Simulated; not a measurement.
## Equation of state of cobalt, fcc

The calculation used an electronic-structure code, DFT, PBEsol, plane waves (420 eV) with PAW, scalar-relativistic. The PAW files were generated under PBE, with cores re-solved for the functional.

The cell is scaled uniformly from the relaxed one, with fractional coordinates and shape fixed. Energies are extrapolated to zero smearing, pressures are those at the given smearing. Magnetic state: ferromagnetic.

```json
{"V (Å³/atom)": "9.190", "E − E₀ (meV/atom)": "136.3", "P (GPa)": "40.01", "sphere moment (μB)": "1.51"}
{"V (Å³/atom)": "9.608", "E − E₀ (meV/atom)": "54.8", "P (GPa)": "23.05", "sphere moment (μB)": "1.56"}
{"V (Å³/atom)": "10.025", "E − E₀ (meV/atom)": "13.2", "P (GPa)": "10.04", "sphere moment (μB)": "1.62"}
{"V (Å³/atom)": "10.443", "E − E₀ (meV/atom)": "0.3", "P (GPa)": "0.02", "sphere moment (μB)": "1.70"}
{"V (Å³/atom)": "10.861", "E − E₀ (meV/atom)": "11.8", "P (GPa)": "-8.70", "sphere moment (μB)": "1.73"}
{"V (Å³/atom)": "11.279", "E − E₀ (meV/atom)": "44.2", "P (GPa)": "-15.79", "sphere moment (μB)": "1.74"}
{"V (Å³/atom)": "11.696", "E − E₀ (meV/atom)": "93.3", "P (GPa)": "-21.37", "sphere moment (μB)": "1.76"}
```

(1) Fit a third-order Birch-Murnaghan equation.

Answers

(1) V₀ = 10.43 Å³/atom, B₀ = 237 GPa, B₀′ = 4.1.

Timing: 7 timed runs behind this (PBEsol equation of state) took 2.2 to 3.8 s of wall time each (median 2.9 s), on 2 threads (processor not recorded). The program was a development build.
